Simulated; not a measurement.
# Si started on an O site in anatase TiO2, 108 atoms, charge −1

All numbers come from an electronic-structure code (PAW, plane waves, no spin–orbit coupling) at the single k point (¼, ¼, ¼) without its symmetry partners. The atoms were relaxed with PBEsol in a fixed cell; other functionals are single points on those atoms unless said otherwise. The valence top and gap of the host come from its small cell on a dense mesh, with the band extrema sought between the mesh points, lined up by the mean potential, PBEsol gap 2.10 eV, r²SCAN gap 2.54 eV. The charge correction uses an assumed dielectric constant of 40.

Cell: a = 11.311 Å, b = 11.311 Å, c = 9.548 Å, α = 90.00°, β = 90.00°, γ = 90.00°.

Nearest atoms after relaxation, from the placed atom (for vacancies from the middle of the vacant sites): O at 1.69 Å, O at 1.70 Å, O at 1.70 Å, O at 1.77 Å, Ti at 2.72 Å, Ti at 2.82 Å, Ti at 2.83 Å, Ti at 2.84 Å.

Chemical potentials μ are those of reference phases of the elements at zero temperature by the same functional (the usual solids, diamond for C, grey Sn, and the molecules H2, N2, O2, F2, Cl2, Br2 and S8).

```
functional  E(defect) − E(host) − Σ nμ + q·E_VBM (eV)  monopole (eV)  alignment (eV)  formation energy at E_F = VBM (eV)  moment (μB)             wall time, shared host
    PBEsol                                       7.69           0.05           -0.14                                7.60          1.0  36 s on NVIDIA GB200 (relaxation)
    r²SCAN                                       8.99           0.05           -0.15                                8.89          1.0               14 s on NVIDIA GB200
```

r²SCAN one-electron levels near the gap (the ten most localised at most), from the host's valence top, not corrected for the charge's images:

| level (eV) | spin | filling | atoms sharing it | element of the atom with most weight |
| --- | --- | --- | --- | --- |
| -0.30 | up | 1.00 | 40.9 | spread |
| -0.29 | down | 1.00 | 43.4 | spread |
| -0.28 | up | 1.00 | 44.9 | spread |
| -0.25 | down | 1.00 | 30.7 | O |
| -0.25 | up | 1.00 | 32.2 | O |
| -0.16 | down | 1.00 | 43.8 | spread |
| -0.16 | up | 1.00 | 44.5 | spread |
| -0.13 | down | 1.00 | 53.1 | spread |
| 1.60 | up | 1.00 | 10.1 | Si |
| 1.62 | down | 1.00 | 10.1 | Si |

The charge may sit partly in a band of the host, at the cell's one k point and not at the band edge; then the formation energy is too high and the charge correction doesn't apply as it stands.

All elements are taken at their own reference at once; growth conditions shift these energies, within the limits that competing phases set.

One k point and a cell of this size can leave errors of several tenths of an eV in such numbers.
